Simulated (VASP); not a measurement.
# MgNH₃: constrained RPA: how the levels kept from screening move one pair's Coulomb integrals

MgNH₃, molecule in box, 5 atoms in the cell. PBE, constrained RPA for the effective Coulomb interaction; PAW potentials N_GW, Mg_GW, H_GW (PBE set).

Room added around the molecule (Å): 8; Target states: HOMO and LUMO; Empty bands asked for: 318; Cutoff of the response function (eV): 80.

## Input

INCAR.step1:
```
SYSTEM = MgH3N
  ENCUT = 420
  PREC = Accurate
  ISMEAR = -1
  SIGMA = 0.02
  LASPH = .TRUE.
  EDIFF = 1E-7
  GGA = PE
  ALGO = Normal
  NELM = 150
  LWAVE = .TRUE.
  LCHARG = .FALSE.
```

INCAR.step2, as INCAR.step1 but for:
```
- NELM = 150
+ NELM = 40
+ NELMIN = 12
+ NBANDS = 323
+ LOPTICS = .TRUE.
```

INCAR.step3:
```
SYSTEM = MgH3N
  ENCUT = 420
  PREC = Accurate
  ISMEAR = -1
  SIGMA = 0.02
  LASPH = .TRUE.
  GGA = PE
  ALGO = CRPA
  NBANDS = 324
  ENCUTGW = 80
  PRECFOCK = Fast
  LOCALIZED_BASIS = BLOCH
  LWAVE = .FALSE.
  LCHARG = .FALSE.
  NTARGET_STATES = 5 6
```

INCAR.step4, as INCAR.step3 but for:
```
+ NCRPA_BANDS = 5 6
```

INCAR.step5 to INCAR.step6 change the same tag again: NCRPA_BANDS = 4 5 6 7, 3 4 5 6 7 8.

KPOINTS:
```
k-points
0
Gamma
  1 1 1
```

POSCAR:
```
MgH3N
1.0
    9.5100000000      0.0000000000      0.0000000000
    0.0000000000     12.0600000000      0.0000000000
    0.0000000000      0.0000000000      9.2300000000
N Mg H
1 1 3
Direct
    0.4927024200      0.3825829200      0.4921235100
    0.5383911700      0.5331053100      0.4612459400
    0.4205047400      0.3377653400      0.4373889500
    0.5358254500      0.3315298500      0.5665113700
    0.5794952600      0.6684701500      0.4334886300
```

Commands (each step's output is kept before the next begins):
```
cat potpaw_PBE.64/N_GW/POTCAR potpaw_PBE.64/Mg_GW/POTCAR potpaw_PBE.64/H_GW/POTCAR > POTCAR
cp INCAR.step1 INCAR
mpirun -np 4 vasp_std > vasp.out
cp INCAR.step2 INCAR
mpirun -np 4 vasp_std > vasp.out
cp INCAR.step3 INCAR
mpirun -np 4 vasp_std > vasp.out
rm WFULL*.tmp
cp INCAR.step4 INCAR
mpirun -np 4 vasp_std > vasp.out
rm WFULL*.tmp
cp INCAR.step5 INCAR
mpirun -np 4 vasp_std > vasp.out
rm WFULL*.tmp
cp INCAR.step6 INCAR
mpirun -np 4 vasp_std > vasp.out
```

## Result

- Smallest screened Coulomb mean in the table (eV): 6.23
- Largest (eV): 6.51

The same integrals with different levels kept from screening:

| Transitions left out of the screening | Number of target states | Screened Coulomb mean (eV) | Screened exchange between states (eV) | Bare exchange between states (eV) |
|---|---|---|---|---|
| nothing | 2 | 6.23 | 0.14 | 0.19 |
| HOMO and LUMO (bands 5 to 6) | 2 | 6.25 | 0.16 | 0.19 |
| HOMO-1 to LUMO+1 (bands 4 to 7) | 2 | 6.30 | 0.16 | 0.19 |
| HOMO-2 to LUMO+2 (bands 3 to 8) | 2 | 6.51 | 0.16 | 0.19 |

Target levels:

| Band | Energy (eV) | Occupation |
|---|---|---|
| 5 | -4.78 | 1.00 |
| 6 | -1.19 | 0.00 |

VASP 6.6.1 took 145 s on 4 cores (AMD EPYC 7R43 (Zen 3)), a shared host.
